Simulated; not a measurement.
Input file of a DFT run on LuSe with the program:

```yaml
crystal:
  lattice:
    - [0.0, 2.8172856179, 2.8172856179]
    - [2.8172856179, 0.0, 2.8172856179]
    - [2.8172856179, 2.8172856179, 0.0]
  atoms:
    - { symbol: Lu, position: [0.5, 0.5, 0.5] }
    - { symbol: Se, position: [0.0, 0.0, 0.0] }
basis:
  ecutwfc: 420
  ecutrho_ratio: 4
kpoints:
  mp_grid: { grid: [10, 10, 10] }
  band_path:
    path:
      - [[0.0, 0.0, 0.0], [0.5, 0.0, 0.5], [0.625, 0.25, 0.625]]
      - [[0.375, 0.375, 0.75], [0.0, 0.0, 0.0], [0.5, 0.5, 0.5], [0.5, 0.25, 0.75], [0.5, 0.0, 0.5]]
    npoints: 10
hamiltonian:
  xc: pbe
scf:
  occupations: { method: gaussian, width: 0.05 }
  n_extra_bands: 25
output:
  forces: true
  stress: true
  eigenvalues: true
  populations: true
  hubbard: { sites: [{ species: Lu, l: f }] }
  dos: { projected: true, de: 0.02, nscf_kmesh: { grid: [15, 15, 15] } }
  bader: false
  write_density: true
  write_potential: true
  elf: true
  volumetric_format: npy
magnetization:
  noncollinear: true
  spin_orbit: true
checkpoint:
  read: start.run
```

Launched as:
```sh
dft run input.yaml --threads 4 --pin off --max-ram 8192MiB --backend cpu --events-out ev --progress --plain --runs-dir out
```

The folder start.run holds the converged state of an earlier run on the same cell; the run starts from that state's density and uses only the symmetry operations that the state has.

The start was a prototype's sites filled with these elements; the Crystallography Open Database holds the compound in this structure.

Question: Predict the main results.

Answer: Pressure 0.0 GPa, gap on the mesh zero (metallic) (PBE+SOC).

Question: About how long does the run take on 4 threads of AMD EPYC (Zen 3), on a shared host, and how much memory does it need?

Answer: About 69 s, with a peak of 0.86 GiB.

What the program printed, in part:

```
Lu: projections on atomic orbitals take those of the free atom [Kr 4d10] 4f14 5s2 5p6 5d1 6s2, of charge +0.00 (hamiltonian.pseudopotentials.projection_atoms); the dataset's partial waves leave at most 6.8e-7 of an orbital's norm unspanned inside its sphere
scf.n_extra_bands = 25 over 41 filled bands (N_el = 41.0): the run solves 66 bands
Pseudopotentials: kind: paw_fr
Pseudopotential: Lu, paw_fr, valence charge 25, recommended cutoff 420 eV (normal), Lu.paw#standard-fr
Pseudopotential: Se, paw_fr, valence charge 16, recommended cutoff 420 eV (normal), Se.paw#standard-fr
Crystal: 2 atoms, lattice volume = 44.722 Å³
Basis set: ecut = 420 eV, 893 PW (Γ), exchange–correlation on 54×54×54 points (8 copies of the dense FFT grid, shifted against one another)
Bands: 66, of which v1, the nominal top of the filled ones, is band 41 counted from 1 (40 counted from 0)
Symmetry: 48 space group operations + 48 with time reversal
Magnetic group: BNS 225.117 (UNI 1619), of the structure as read, at distance tolerance 3.5e-5 Å
k-points: 47 of 1000
Projection manifold: j_resolved (fully-relativistic pseudo-atomic orbitals)
Initial density: read from a saved state, or passed on in memory by an earlier SCF of this step, an earlier step, the calling program or the single point that the run made first
Initial wavefunctions: pseudopotential atomic-orbital guess
Functional: x = pbe(κ = 0.804, μ = 0.21951), c = pbe(β = 0.06672)
iter 1 solved again at ethr=1.32e-8 eV; its pass at ethr=3.10e-3 eV (dr2=5.41e-6 eV) is discarded
```

SCF trace (energy estimate counted from the last row):
```
iteration  ΔE (eV)  density residual (eV)  M (μB)
        1  2.0e-06                5.52e-8  0.00e0
        2    0.000                3.89e-8  0.00e0
```

```
SCF 1 converged in 2 iterations: F = -20221.846904 eV  dr2 = 3.89e-8
NSCF: frozen V_eff on 62 k-points
NSCF: frozen V_eff on 120 k-points
SCF converged after 2 iterations
Magnetization: |M| = 0.0000 μB,  M = (+0.0000, +0.0000, +0.0000) μB
Absolute magnetization: 0.0000 μB (∫|m|)
  site 0: m = (+0.0000, +0.0000, +0.0000) μB, |m| = 0.0000 μB  (R = 1.16 Å)
  site 1: m = (+0.0000, +0.0000, +0.0000) μB, |m| = 0.0000 μB  (R = 1.16 Å)
Free energy (F): -20221.846904 eV
E sigma→0 (E₀):  -20221.846370 eV
Entropy (-TS):   -0.001067 eV (-0.534 meV/atom)
Fermi energy:    15.789761 eV
--- Per-component energies (eV) ---
  E_band       = -282.784756
  E_kinetic    = 541.916638
  E_local      = -8664.476553  (includes V_loc(G=0)·N_el)
  E_nonlocal   = -20.877654
  E_hartree    = 3824.221298
  E_xc         = -324.669854
  E_vxc        = -359.744379  (∫ρ·V_xc dr)
  E_paw        = -9302.647966  (= ΣΔE_a)
  E_vpaw       = 571.961268  (= ΣTr[D̂ρ^β])
  E_aug_tail   = -0.000544  (compensation charges beyond the density's cutoff)
  E_ewald      = -6275.311201
  E_smearing   = -0.001067  (= −TS)
--- Forces (eV/Å), atoms counted from 1 ---
  atom   1  Lu     0.00000000     0.00000000     0.00000000
  atom   2  Se     0.00000000     0.00000000     0.00000000
--- Stress (GPa, compression-positive) ---
        0.000236       0.000000       0.000000
        0.000000       0.000236       0.000000
        0.000000       0.000000       0.000236
  P = ⅓ Tr σ = 0.0002 GPa (0.002 kbar)
--- Löwdin populations: 2 sites ---
  site symbol       q [e]
     0     Lu     24.7917
     1     Se     16.1392
--- Occupation matrices: 1 shell (Löwdin-built; ε = 2.00e-2, provisional) ---
  Lu0 f_4F spinor Tr n = 13.9919  λ = 0.999 0.999 0.999 0.999 0.999 0.999 1.000 1.000 1.000 1.000 1.000 1.000 1.000 1.000
```

Total energies depend on the potentials used, so only differences within one code and one set of settings carry meaning.
